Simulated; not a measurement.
**An O vacancy in rocksalt BaO, 63 atoms, charge 0**

All numbers come from an electronic-structure code (PAW, plane waves, no spin–orbit coupling) at the single k point (¼, ¼, ¼) without its symmetry partners. The atoms were relaxed with PBEsol in a fixed cell; other functionals are single points on those atoms unless said otherwise. The valence top and gap of the host come from its small cell on a dense mesh, with the band extrema sought between the mesh points, lined up by the mean potential, PBEsol gap 1.84 eV, HSE06 gap 3.22 eV.

Relaxed structure:

```xyz
63
Lattice="10.9808 0.0000 0.0000 0.0000 10.9808 0.0000 0.0000 0.0000 10.9808" Properties=species:S:1:pos:R:3 pbc="T T T"
O     2.7447    0.0467    0.0421
O     2.8021    0.0344    5.5645
O     2.7906    5.5710    0.0260
O     8.2402    0.0169    0.0045
O     8.2682    0.0431    5.4903
O     8.2637    5.5046    0.0227
O     8.2582    5.5629    5.5260
O     0.0030    2.7560    0.0120
O     0.0089    2.7585    5.5051
O     0.0010    8.2302    0.0049
O     0.0364    8.2304    5.4897
O     5.4776    2.7500   10.9756
O     5.4788    2.7836    5.4703
O     5.4913    8.2366   10.9592
O     5.5222    8.2665    5.4455
O     0.0116   10.9760    2.7591
O    10.9760   10.9709    8.2322
O     0.0056    5.4848    2.7520
O     0.0399    5.4717    8.2187
O     5.4845   10.9708    2.7453
O     5.4852   10.9506    8.2329
O     5.4718    5.4691    2.7884
O     5.5326    5.4399    8.2777
O     2.7547    2.7606    2.7606
O     2.7222    2.7817    8.2342
O     2.7430    8.2333    2.7818
O     2.6997    8.2638    8.2670
O     8.2447    2.7531    2.7498
O     8.2277    2.7475    8.2247
O     8.2400    8.2284    2.7446
O     8.2138    8.2332    8.2345
Ba   10.9719   10.9697    0.0026
Ba   10.9473    0.0026    5.4960
Ba   10.9489    5.4914    0.0103
Ba   10.8648    5.4744    5.5115
Ba    5.5065   10.9627   10.9660
Ba    5.5212   10.9777    5.5018
Ba    5.5220    5.4980   10.9750
Ba    5.6380    5.4478    5.4403
Ba    2.7515    2.7025    0.0061
Ba    2.7408    2.6357    5.4739
Ba    2.7539    8.2626    0.0027
Ba    2.7021    8.3886    5.4474
Ba    8.2314    2.7291   10.9734
Ba    8.2422    2.7036    5.4966
Ba    8.2239    8.2460   10.9689
Ba    8.2358    8.2635    5.4997
Ba    2.7513    0.0024    2.7106
Ba    2.7563   10.9789    8.2665
Ba    2.7641    5.4694    2.6333
Ba    2.6900    5.4477    8.3858
Ba    8.2383   10.9698    2.7356
Ba    8.2211   10.9641    8.2517
Ba    8.2456    5.4932    2.7124
Ba    8.2293    5.4976    8.2683
Ba    0.0044    2.7477    2.7499
Ba   10.9704    2.7224    8.2435
Ba   10.9787    8.2224    2.7432
Ba    0.0093    8.2362    8.2356
Ba    5.5052    2.7239    2.7298
Ba    5.4778    2.7604    8.2244
Ba    5.4886    8.2341    2.7552
Ba    5.4371    8.1869    8.1852
```

Chemical potentials μ are those of reference phases of the elements at zero temperature by the same functional (the usual solids, diamond for C, grey Sn, and the molecules H2, N2, O2, F2, Cl2, Br2 and S8).

| functional | E(defect) − E(host) − Σ nμ + q·E_VBM (eV) | monopole (eV) | alignment (eV) | formation energy at E_F = VBM (eV) | moment (μB) | wall time, shared host |
| --- | --- | --- | --- | --- | --- | --- |
| PBEsol | 5.98 | 0.00 | 0.00 | 5.98 | 0 (no spin) | 9.7 s on NVIDIA GB300 (relaxation) |

Estimate the formation energy and moment that HSE06 gives on these atoms.

6.35 eV at E_F = VBM, moment 0 (no spin).

HSE06 one-electron levels near the gap (the ten most localised at most), from the host's valence top:

| level (eV) | spin | filling | atoms sharing it | element of the atom with most weight |
| --- | --- | --- | --- | --- |
| -0.30 | both | 2.00 | 28.6 | spread |
| -0.29 | both | 2.00 | 30.2 | spread |
| -0.29 | both | 2.00 | 31.3 | spread |
| -0.27 | both | 2.00 | 27.5 | spread |
| -0.15 | both | 2.00 | 34.1 | spread |
| -0.15 | both | 2.00 | 34.5 | spread |
| -0.14 | both | 2.00 | 34.7 | spread |
| 3.46 | both | 2.00 | 11.5 | Ba |

The runs had no spin polarisation though PBEsol leaves holes or close levels at the Fermi level; a state of higher spin may be lower.

All elements are taken at their own reference at once; growth conditions shift these energies, within the limits that competing phases set.

One k point and a cell of this size can leave errors of several tenths of an eV in such numbers.
